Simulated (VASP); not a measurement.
A run of VASP 6.6.1:

The input INCAR:

```
SYSTEM = H5C5N
ALGO = Normal
EDIFF = 1E-6
ENCUT = 400
GGA = RP
ISIF = 2
ISMEAR = 0
ISYM = 0
LASPH = .True.
LCHARG = .False.
LREAL = .False.
LWAVE = .False.
NBANDS = 26
NELM = 80
PREC = Accurate
SIGMA = 0.01
```

KPOINTS

```
k-points
0
Gamma
  1 1 1
  0 0 0
```

Contents of POSCAR:

```
H5C5N                                   
1.0
   14.8295939816      0.0000000000      0.0000000000
    0.0000000000     15.3295939816      0.0000000000
    0.0000000000      0.0000000000     15.8295939816
  N               C               H             
     1     5     5
Selective dynamics
Direct
     0.5211232515000006    0.5059623166999998    0.5981024820000016   F   F   F
     0.5826762672863038    0.5305354127406877    0.5406259195434798   T   T   T
     0.5674178962465415    0.5293665075471968    0.4535790662562559   T   T   T
     0.4836830619776660    0.5011649375153000    0.4241796611872329   T   T   T
     0.4189446446393069    0.4754081644838401    0.4830261582986539   T   T   T
     0.4408744422640657    0.4790021356741958    0.5687496395825312   T   T   T
     0.6476666790734108    0.5523322264731469    0.5656941968893684   T   T   T
     0.6202030939793790    0.5501855691805279    0.4099887428955323   T   T   T
     0.4691468221180651    0.4993003279541270    0.3566124593466721   T   T   T
     0.3524769536863286    0.4528457946014315    0.4630958038094391   T   T   T
     0.3915550212235536    0.4592168975484765    0.6164889781319320   T   T   T
```

Potentials or basis: VASP PAW PBE potentials, release 64 (N, C, H).

Command:

```sh
$ cat potpaw_PBE.64/N/POTCAR potpaw_PBE.64/C/POTCAR potpaw_PBE.64/H/POTCAR > POTCAR
$ mpirun -np 4 vasp_gam > vasp.out
```

Hardware: 4 MPI ranks on Intel(R) Xeon(R) Platinum 8488C (Sapphire Rapids) (shared host).

Task: Estimate the wall time of this run.

Result: Run time: 52 s on 4 MPI ranks on Intel(R) Xeon(R) Platinum 8488C (Sapphire Rapids) (shared host), peak memory 0.66 GiB a rank. Counts: scf iterations 25, k points 1.
